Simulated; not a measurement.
**SmP in the zincblende structure**

Method: PBE, scalar-relativistic; collinear spin; PAW, 420 eV, Γ-centred 10×10×10 mesh, 0.05 eV Gaussian smearing; PAW files: the program's generated set soft_2.

```cif
data_structure
_symmetry_space_group_name_H-M 'P 1'
_symmetry_Int_Tables_number 1
_cell_length_a 4.5748
_cell_length_b 4.5748
_cell_length_c 4.5748
_cell_angle_alpha 60.000
_cell_angle_beta 60.000
_cell_angle_gamma 60.000
_cell_volume 67.70
loop_
_atom_site_label
_atom_site_type_symbol
_atom_site_fract_x
_atom_site_fract_y
_atom_site_fract_z
_atom_site_occupancy
Sm1 Sm 0.00000 0.00000 0.00000 1
P1 P 0.25000 0.25000 0.25000 1
```

This is a trial structure; measured cells of the compound in the Crystallography Open Database are in space group Fm-3m (rock salt).

Magnetic state: ferromagnetic, site spin moments Sm 5.30; P -0.30 μB.

The cell is relaxed to zero pressure at this level.

Path: Γ–X–U | K–Γ–L–W–X, with Γ = (0.000, 0.000, 0.000), X = (-0.500, -0.500, 0.000), U = (-0.375, -0.375, 0.250), K = (-0.375, 0.000, 0.375), L = (0.000, 0.000, 0.500), W = (-0.500, -0.250, 0.250) in reciprocal vectors of the calculation's cell.

**Question.** Is it a metal or an insulator, and if it has a gap, where are the band edges on this path?

**Answer.** A metal: bands cross the Fermi level.

Levels between -3 and 5 eV from the Fermi level at the path's named points:
| point | spin | below E_F (eV) | above E_F (eV) |
| --- | --- | --- | --- |
| Γ | up | -1.16 -1.16 -1.16 -0.65 -0.24 -0.24 -0.24 -0.01 -0.01 -0.01 | 2.71 3.37 3.37 |
| Γ | down | -1.10 -1.10 -1.10 | 2.23 3.29 3.29 3.29 3.57 3.57 3.57 3.92 3.92 4.21 |
| X | up | -2.07 -0.54 -0.53 -0.53 -0.38 -0.33 -0.33 -0.08 | 0.45 0.45 1.66 3.53 4.64 4.68 4.68 |
| X | down | -2.08 -0.19 -0.19 | 2.01 3.12 3.20 3.29 3.29 3.64 3.64 3.69 4.24 |
| U and K | up | -1.69 -0.83 -0.62 -0.45 -0.40 -0.35 -0.31 -0.07 | 0.19 0.34 1.75 3.63 3.72 |
| U and K | down | -1.68 -0.67 -0.36 | 2.06 3.09 3.27 3.30 3.33 3.65 3.65 3.68 4.26 4.40 |
| L | up | -1.55 -0.88 -0.88 -0.55 -0.43 -0.28 -0.28 -0.01 | 0.05 0.05 3.57 3.84 3.84 |
| L | down | -1.53 -0.77 -0.77 | 3.09 3.09 3.21 3.30 3.32 3.65 3.65 4.32 4.47 4.47 |
| W | up | -1.38 -1.22 -0.54 -0.43 -0.41 -0.37 -0.31 -0.08 | 0.17 0.43 1.60 3.16 4.35 |
| W | down | -1.26 -1.25 -0.18 | 1.98 3.10 3.24 3.28 3.30 3.62 3.65 3.68 3.96 |

Formal charges Sm³⁺, P³⁻ leave Sm³⁺ with an open 4f⁵ shell. Nothing in this functional splits the part-filled shell enough, so f states lie at the Fermi level.

Without a U or exact exchange the f states pile up at the Fermi level, so the metal found here may be the functional's error. No spin–orbit coupling, a notable omission for heavy elements. The run wasn't fully tested for a lower electronic state. Site moments are of spin, integrated over atomic spheres. The moments were started parallel, and the real magnetic order may be another.

The open shells may stand above their lowest state, and forces and pressures are less sure for it.

The run behind this (2 atoms in its input, 2 SCF iterations) took 37 s of wall time on 2 threads of Arm Neoverse V1, with a peak memory of 0.5 GiB. The command was `dft run input.yaml --threads 2 --pin off --max-ram 2662MiB --backend cpu --events-out ev --progress --plain --runs-dir out`. The host was shared, so the time is rough. The program was a development build.
